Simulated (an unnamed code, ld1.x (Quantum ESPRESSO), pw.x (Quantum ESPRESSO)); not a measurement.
**Equation-of-state test of one PAW potential (rubidium (Rb))**

Rb, PAW, made with ld1.x (Quantum ESPRESSO) 7.5 (PBE, scalar-relativistic). Core [Ar] 3d10, reference 4s2 4p6 5s1 5p0. Waves: 4s (bound): rcut 2.10, rcutus 2.45 bohr; 5s (bound): rcut 2.10, rcutus 2.45 bohr; 4p (bound): rcut 2.80, rcutus 3.55 bohr; 5p (bound, empty): rcut 2.80, rcutus 3.55 bohr; 4d channel at 0.35 Ry: rcut 2.45, rcutus 3.30 bohr; 4d channel at 2.25 Ry: rcut 2.45, rcutus 3.30 bohr; 4f channel at 0.15 Ry: rcut 3.10, rcutus 3.45 bohr. Local part: all-electron potential smoothed inside 2.00 bohr (lloc = -1). Core correction: Bessel-smoothed model core, default radius (core density twice the valence density). Augmentation charge: BESSEL, radius 1.80 bohr.

Crystal test: sc Rb in pw.x 7.5, no spin, 8³ k-points, Fermi–Dirac smearing 0.01 Ry, cutoffs 40/320 Ry. The lattice is a test structure that the element need not adopt, and mesh and smearing are coarse.

pw.x input:

```
&control
  calculation='scf', prefix='x', pseudo_dir='./', outdir='./tmp', tstress=.true., disk_io='none'
/
&system
  ibrav=0, nat=1, ntyp=1, ecutwfc=40, ecutrho=320, nbnd=12,
  occupations='smearing', smearing='fd', degauss=0.01
/
&electrons
  conv_thr=1e-09, mixing_beta=0.4, electron_maxstep=70
/
ATOMIC_SPECIES
Rb 1.0 Rb.UPF
CELL_PARAMETERS angstrom
  4.63383992 0.00000000 0.00000000
  0.00000000 4.63383992 0.00000000
  0.00000000 0.00000000 4.63383992
ATOMIC_POSITIONS crystal
Rb 0.0000 0.0000 0.0000
K_POINTS automatic
8 8 8 0 0 0
```

```bash
pw.x < Rb.scf.in > Rb.scf.out
```

Question: How does the run end?

Answer: Failed (cdiaghg: S matrix not positive definite). The atomic test gives a lowest overlap eigenvalue of -1.73 in the p channel. The ghost test of this file was not conclusive. Its overlap operator is not positive definite. Atomic configuration tests: test run stopped at test 5 of 5 (negative rho), 1 before it not solved. The log shows:

```
Message from routine setup:
     using ibrav=0 with symmetry is DISCOURAGED, use correct ibrav instead
     lattice parameter (alat)  =       8.7567  a.u.
     unit-cell volume          =     671.4593 (a.u.)^3
     number of electrons       =         9.00
     number of Kohn-Sham states=           12
     kinetic-energy cutoff     =      40.0000  Ry
     charge density cutoff     =     320.0000  Ry
     scf convergence threshold =      1.0E-09
     Exchange-correlation= SLA  PW   PBX  PBC
     number of k points=    35  Fermi-Dirac smearing, width (Ry)=  0.0100
     iteration #  1     ecut=    40.00 Ry     beta= 0.40
     Error in routine cdiaghg (38):
     S matrix not positive definite
```
